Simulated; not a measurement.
**AuCl (zincblende type): a single-point run**

Aim: a sound single-point run of AuCl (zincblende type). The structure is shown as the input types it.

Program: an electronic-structure code. Level of theory: DFT, PBEsol, all-electron LAPW, scalar-relativistic. These are calculated values, not measurements.

2 further runs of the same task are left out: 2 that didn't finish. Runs told in other sessions of the task aren't counted.

## Step 1: The structure to begin with

Symmetry: F-43m, No. 216, cubic system. The conventional cell has a = 4.713 Å, b = 4.713 Å, c = 4.713 Å, α = 90.00°, β = 90.00°, γ = 90.00°. Around Au (site symmetry -43m) lie 4 Cl at 2.04 Å. Cl (site symmetry -43m) has 4 Au at 2.04 Å in its first shell of neighbours.

Coordinates:

```cif
data_structure
_symmetry_space_group_name_H-M 'F-43m'
_symmetry_Int_Tables_number 216
_cell_length_a 4.7131
_cell_length_b 4.7131
_cell_length_c 4.7131
_cell_angle_alpha 90.000
_cell_angle_beta 90.000
_cell_angle_gamma 90.000
_cell_volume 104.69
loop_
_atom_site_label
_atom_site_type_symbol
_atom_site_symmetry_multiplicity
_atom_site_Wyckoff_symbol
_atom_site_fract_x
_atom_site_fract_y
_atom_site_fract_z
_atom_site_occupancy
Au1 Au 4 a 0.00000 0.00000 0.00000 1
Cl1 Cl 4 d 0.25000 0.25000 0.75000 1
```

## Step 2: The run

File input.yaml:

```yaml
crystal:
  lattice:
    - [0.0, 2.3565454655, 2.3565454655]
    - [2.3565454655, 0.0, 2.3565454655]
    - [2.3565454655, 2.3565454655, 0.0]
  atoms:
    - { symbol: Au, position: [0.0, 0.0, 0.0] }
    - { symbol: Cl, position: [0.25, 0.25, 0.25] }
kpoints:
  mp_grid: { grid: [12, 12, 12] }
  band_path:
    path:
      - [0.0, 0.0, 0.0]
      - [-0.5, -0.5, 0.0]
      - [-0.375, -0.375, 0.25]
      - [-0.375, 0.0, 0.375]
      - [0.0, 0.0, 0.0]
      - [0.0, 0.0, 0.5]
      - [-0.5, -0.25, 0.25]
      - [-0.5, -0.5, 0.0]
    npoints: 8
scf:
  occupations: { method: fixed }
  max_iter: 75
hamiltonian:
  xc: pbesol
  pseudopotentials: { kind: all_electron, lapw: { basis_error: 0.001 } }
output:
  forces: true
  stress: true
  eigenvalues: true
  populations: true
```

Run with:

```bash
> dft run input.yaml --threads 1 --pin off --max-ram 2048MiB --backend cpu --events-out ev --progress --plain --runs-dir out
```

**Question.** How will this run end, and is anything wrong with its input?

This run ends as converged, with warnings (band overlap at count, metallic iterate, unresolved pair at count). It gives a pressure of 174 GPa, which is large; a structure far from rest gives such values too, whatever the setting.

The suspect setting: scf.occupations.method is fixed; scf.occupations.width is missing. What could go wrong: fixed occupations where they can't hold. It still converged here, which does not make the setting sound.

Run again and compare: set scf.occupations.method to fermi_dirac and scf.occupations.width to 0.05.

Cost: of two timed runs behind this (inputs of 2 atoms), the shorter needed 54 s of wall time and the longer 76 s, on one thread of Arm Neoverse V1. The hosts were shared with other jobs. The program was a development build.
